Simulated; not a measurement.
The calculation used an electronic-structure code, DFT PBE, scalar-relativistic, plane waves, PAW. Several structures of SiGe₃Ru were relaxed, and the powder pattern of one of them was computed from 10° to 70° in 2θ (λ = 1.5406 Å; lines under 1 % are left out).

Cu Kα1 powder pattern (kinematic, no thermal factors).
| 2θ (°) | relative intensity |
| --- | --- |
| 11.48 | 41 |
| 23.08 | 20 |
| 25.93 | 45 |
| 34.93 | 41 |
| 34.99 | 14 |
| 36.99 | 100 |
| 38.86 | 9 |
| 44.01 | 40 |
| 44.06 | 13 |
| 47.18 | 5 |
| 51.79 | 52 |
| 53.31 | 34 |
| 54.61 | 1 |
| 54.73 | 3 |
| 58.84 | 5 |
| 60.21 | 8 |
| 61.42 | 8 |
| 65.34 | 25 |
| 65.37 | 5 |

Question: Which structure gives it?
A.

```
Si Ge Ru
1.0
     4.76146    0.00000    0.00000
     0.00000    4.76146    0.00000
     0.00000    0.00000    4.76146
Si Ge Ru
1 3 1
Direct
  0.50000 0.50000 0.50000
  0.50000 0.00000 0.00000
  0.00000 0.50000 0.00000
  0.00000 0.00000 0.50000
  0.00000 0.00000 0.00000
```

B.

```
Si Ge Ru
1.0
     3.98009    0.00000    0.00000
    -1.99004    3.44686    0.00000
     0.00000    0.00000    7.76959
Si Ge Ru
1 3 1
Direct
  0.66667 0.33333 0.00000
  0.33333 0.66667 0.18240
  0.33333 0.66667 0.81760
  0.66667 0.33333 0.50000
  0.33333 0.66667 0.50000
```

C.

```
Si Ge Ru
1.0
     3.43397    0.00000    0.00000
     0.00000    3.43397    0.00000
     0.00000    0.00000    7.69953
Si Ge Ru
1 3 1
Direct
  0.00000 0.00000 0.50000
  0.50000 0.50000 0.32564
  0.50000 0.50000 0.67436
  0.00000 0.00000 0.00000
  0.50000 0.50000 0.00000
```

Answer: C. Its strongest line, at 2θ = 36.99°, has d = λ/(2 sin θ) = 2.428 Å and is the (1 1 0) reflection of the conventional P4/mmm cell with a = 3.434 Å, c = 7.700 Å. The others have their strongest lines at 18.6° (A); 25.8° (B).

The cells needn't be stable.
